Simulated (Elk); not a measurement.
# Eigenvalues along a path: a virtual crystal with nuclear charges 39.19

```
cell (Å)
  0.0000 2.4968 2.4968
  2.4968 0.0000 2.4968
  2.4968 2.4968 0.0000
atom  nuclear charge  fractional position
  1  39.19  0.0000 0.0000 0.0000
```

This is a prototype cell at a chosen volume, and whether it is the ground state is a separate question.

Level of theory: DFT with PBE, scalar-relativistic, in Elk 11.2.3 (with local patches); a Γ-centred 13×13×13 k mesh, Fermi–Dirac smearing of 0.082 eV, R·Kmax = 7.5, lmax = 8, sphere radii Z=39.19 2.60 bohr, no spin polarisation. all-electron APW+lo with Dirac cores.

This run: fcc structure.

Fractional nuclear charges stand for the mean of neighbouring elements (virtual-crystal approximation).

Elk's basis wasn't converged run by run.

Path points, in fractions of the reciprocal vectors: Γ (0.000, 0.000, 0.000), X (0.500, 0.000, 0.500), U (0.625, 0.250, 0.625), K (0.375, 0.375, 0.750), L (0.500, 0.500, 0.500), W (0.500, 0.250, 0.750). The distance column jumps between branches of the path. Levels in eV from the Fermi level; bands 2 to 10, counted from the lowest band of the run. The gap is zero.

```
# k(1/Å) point b2 b3 b4 b5 b6 b7 b8 b9 b10
0.000 Γ -23.18 -23.18 -23.18 -4.85 1.63 1.63 1.63 3.65 3.65
0.180 - -23.21 -23.19 -23.19 -4.68 1.41 1.72 1.72 3.40 3.71
0.360 - -23.30 -23.22 -23.22 -4.19 0.90 2.01 2.01 2.76 3.89
0.539 - -23.41 -23.27 -23.27 -3.45 0.29 1.98 2.50 2.50 4.15
0.719 - -23.53 -23.31 -23.31 -2.64 -0.27 1.40 3.19 3.19 4.47
0.899 - -23.64 -23.36 -23.36 -2.07 -0.70 1.34 4.04 4.04 4.79
1.079 - -23.71 -23.39 -23.39 -1.90 -0.97 1.80 4.97 4.97 5.03
1.258 X -23.74 -23.40 -23.40 -1.90 -1.06 2.12 5.12 5.52 5.52
1.407 - -23.72 -23.41 -23.39 -1.80 -0.99 1.91 4.78 5.44 5.83
1.555 - -23.69 -23.46 -23.37 -1.53 -0.81 1.46 4.13 5.21 6.59
1.703 U -23.64 -23.52 -23.35 -1.13 -0.63 0.97 3.48 4.85 5.92
2.474 K -23.64 -23.52 -23.35 -1.13 -0.63 0.97 3.48 4.85 5.92
2.640 - -23.59 -23.57 -23.32 -0.71 -0.55 0.53 2.91 4.33 5.72
2.807 - -23.62 -23.49 -23.29 -1.18 0.06 0.26 2.56 3.75 5.96
2.974 - -23.59 -23.40 -23.25 -1.95 0.19 0.71 2.43 3.18 5.66
3.141 - -23.52 -23.33 -23.23 -2.82 0.33 1.33 2.52 2.66 4.82
3.308 - -23.42 -23.27 -23.21 -3.62 0.64 1.75 2.22 2.79 4.06
3.475 - -23.31 -23.22 -23.19 -4.28 1.06 1.84 1.89 3.16 3.69
3.641 - -23.22 -23.19 -23.19 -4.70 1.46 1.69 1.70 3.51 3.64
3.808 Γ -23.18 -23.18 -23.18 -4.85 1.63 1.63 1.63 3.65 3.65
3.990 - -23.23 -23.19 -23.19 -4.68 1.43 1.71 1.71 3.56 3.56
4.171 - -23.34 -23.20 -23.20 -4.18 1.00 1.87 1.87 3.44 3.44
4.353 - -23.49 -23.22 -23.22 -3.46 0.58 1.88 1.88 3.63 3.63
4.535 - -23.63 -23.24 -23.24 -2.73 0.38 1.70 1.70 4.21 4.21
4.716 - -23.73 -23.26 -23.26 -2.25 0.49 1.53 1.53 4.83 4.83
4.898 L -23.77 -23.26 -23.26 -2.11 0.62 1.46 1.46 5.11 5.11
5.046 - -23.76 -23.28 -23.27 -1.99 0.48 1.36 1.56 5.07 5.25
5.194 - -23.73 -23.34 -23.28 -1.65 0.14 1.08 1.86 4.94 5.64
5.343 - -23.69 -23.42 -23.31 -1.15 -0.25 0.73 2.30 4.75 6.19
5.491 - -23.64 -23.49 -23.35 -0.59 -0.59 0.41 2.66 4.73 6.79
5.639 - -23.59 -23.55 -23.38 -0.81 -0.09 0.20 2.65 5.17 7.10
5.788 W -23.57 -23.57 -23.40 -0.89 0.13 0.13 2.54 5.55 7.55
5.945 - -23.63 -23.50 -23.40 -1.09 -0.37 0.72 2.93 5.54 7.02
6.102 - -23.69 -23.45 -23.40 -1.48 -0.75 1.34 3.81 5.53 6.37
6.259 - -23.72 -23.41 -23.40 -1.79 -0.98 1.88 4.71 5.52 5.78
6.417 X -23.74 -23.40 -23.40 -1.90 -1.06 2.12 5.12 5.52 5.52
```

Cost: the Elk run behind this took 11 s of wall time on one thread of Arm Neoverse V1. Launch command: `OMP_NUM_THREADS=1 elk`. The host was shared, so the time is rough.
